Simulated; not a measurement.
Theory: DFT PBE, scalar-relativistic, plane waves, PAW. Settings: cutoff 420 eV, Γ-centred meshes spaced at most about 0.3 Å⁻¹, and about 0.25 Å⁻¹ or finer for metals (2π included), Gaussian smearing. No spin polarisation.

Temperature and zero-point effects are left out.

Two relaxed structures of In₅TeMo₂:

A. Space group P4mm (No. 99), tetragonal, a = 3.268 Å, c = 18.194 Å. Around In on its first site lie 4 Mo at 2.96 Å, 1 Mo at 3.14 Å and 8 In at 3.27–3.35 Å; In on its second site has 4 Mo at 2.97 Å, 1 Mo at 3.16 Å and 8 In at 3.27–3.43 Å; In on its third site is surrounded by 8 In at 3.27–3.43 Å and 4 Te at 3.70 Å; Te is surrounded by 4 Te at 3.27 Å and 8 In at 3.56–3.70 Å; Mo on its first site is surrounded by 4 Mo at 2.65 Å, 4 In at 2.96 Å, 1 In at 3.16 Å and 4 Mo at 3.27 Å; 3 more sites not described.

B. Space group Pnnm (No. 58), orthorhombic, a = 6.931 Å, b = 7.136 Å, c = 8.117 Å. Around In on a site of symmetry 2/m lie 2 Mo at 2.77 Å and 8 In at 3.29–3.30 Å; In on a site of symmetry 1 is surrounded by 3 Mo at 2.85–2.96 Å, 2 Te at 3.24–3.36 Å and 3 In at 3.29–3.45 Å; around Te lie 2 Mo at 2.75 Å and 8 In at 3.24–3.36 Å; Mo has 1 Mo at 2.58 Å, 1 Te at 2.75 Å and 7 In at 2.77–2.96 Å.

Question: Which is lower in energy, and by how much?

Answer: B is lower, by 40 meV/atom. A has space group P4mm (No. 99), 24.3 Å³/atom and no gap on its mesh; B has space group Pnnm (No. 58), 25.1 Å³/atom and no gap. Counting In or Mo atoms around Te (for each partner element, those within 1.25 times its shortest distance or 1.15 times the sum of covalent radii, where it is the nearest in units of that sum or under 1.3; a plus sign parts groups by distance over the sum of covalent radii; the shortest distance is added where it exceeds 1.18 times the sum of covalent radii), A has Te 8 from 3.6 Å and B has Te 2+8. The lower one is the more open, so pressure narrows the difference. Even the lower one lies +0.08 eV/atom against the reference forms of the elements (uncorrected), so neither is stable at this level. Both come from invented guesses.

These runs have no spin–orbit coupling, which can matter for Te. Cells relaxed within their symmetry can be saddle points.
